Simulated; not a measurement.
# TePd₂Se₅: from a guess to a relaxed structure

The calculation used DFT PBE, scalar-relativistic, plane waves, PAW. Cutoff 420 eV, Gaussian smearing, Γ-centred meshes. Cell and atoms relax first on a coarse mesh, the cell is then made exact in the group found at 0.06 to 0.08 Å, and last on a converged mesh; the steps can't lower the symmetry of their start. No spin polarisation.

This trial cell of TePd₂Se₅ was written down by chemical analogy (P-3m1, No. 164). Its size is a guess.

```cif
data_structure
_symmetry_space_group_name_H-M 'P-3m1'
_symmetry_Int_Tables_number 164
_cell_length_a 3.8500
_cell_length_b 3.8500
_cell_length_c 15.3000
_cell_angle_alpha 90.000
_cell_angle_beta 90.000
_cell_angle_gamma 120.000
_cell_volume 196.40
loop_
_atom_site_label
_atom_site_type_symbol
_atom_site_symmetry_multiplicity
_atom_site_Wyckoff_symbol
_atom_site_fract_x
_atom_site_fract_y
_atom_site_fract_z
_atom_site_occupancy
Te1 Te 1 a 0.00000 0.00000 0.00000 1
Pd1 Pd 2 d 0.66667 0.33333 0.60000 1
Se1 Se 2 d 0.66667 0.33333 0.90000 1
Se2 Se 1 b 0.00000 0.00000 0.50000 1
Se3 Se 2 d 0.33333 0.66667 0.70000 1
```

Energies over the elements count from the elements' standard structures at the same level, with no fitted energy shifts.

Question: Where does the relaxation end?

Answer: The symmetry stays P-3m1 (No. 164). The volume per atom shrinks by 3.0 %, from 24.6 to 23.8 Å³. The shortest distance goes from 2.70 Å (Pd–Se and Te–Se) to 2.51 Å (Pd–Se). Conventional cell: a = 3.861 Å, c = 14.755 Å. Te has 6 Se at 2.82 Å; around Pd lie 3 Se at 2.51 Å and 3 Se at 2.73 Å; Se on a site of symmetry 3m has 3 Te at 2.82 Å; Se on a site of symmetry -3m has 6 Pd at 2.73 Å; around Se on a second site of symmetry 3m lie 3 Pd at 2.51 Å.

```xyz
8
Lattice="3.8615 0.0000 0.0000 -1.9307 3.3441 0.0000 0.0000 0.0000 14.7545" Properties=species:S:1:pos:R:3 pbc="T T T"
Te    0.0000    0.0000    0.0000
Pd    1.9307    1.1147    8.9498
Pd    0.0000    2.2294    5.8047
Se    1.9307    1.1147   13.0255
Se    0.0000    2.2294    1.7290
Se    0.0000    0.0000    7.3773
Se    0.0000    2.2294   10.0982
Se    1.9307    1.1147    4.6564
```

Question: Give its energy and gap.

Answer: The formation energy is −0.10 eV/atom. The gap on the 12×12×4 mesh of the 8-atom cell is 0 eV (a metal).

The last run used Gaussian smearing of 0.10 eV. No dispersion correction is applied, so the spacing and binding between layers, chains or molecules are poorly described. These runs have no spin–orbit coupling, which can matter for Te. The reference forms of Se and Te are held partly by dispersion forces, which this level lacks. A structure relaxed within its symmetry needn't be a true minimum. Another cell of the same search, in Cmcm, lies 15 meV/atom lower, so this cell isn't the stable form at this level.

Wall-clock times, where recorded: PBE single point (2 runs, 8 atoms), 44 s each on one thread; PBE cell relaxation (3 runs, 8 to 16 atoms), 30 s to 5.8 min each on 1 to 4 threads. They ran on Arm Neoverse V2. Launch command of the longest: `dft run input.yaml --threads 4 --pin off --max-ram 10240MiB --backend cpu --events-out ev --progress --plain --runs-dir out`. Each time covers all that its run computed. The hosts were shared, and the program was a development build.
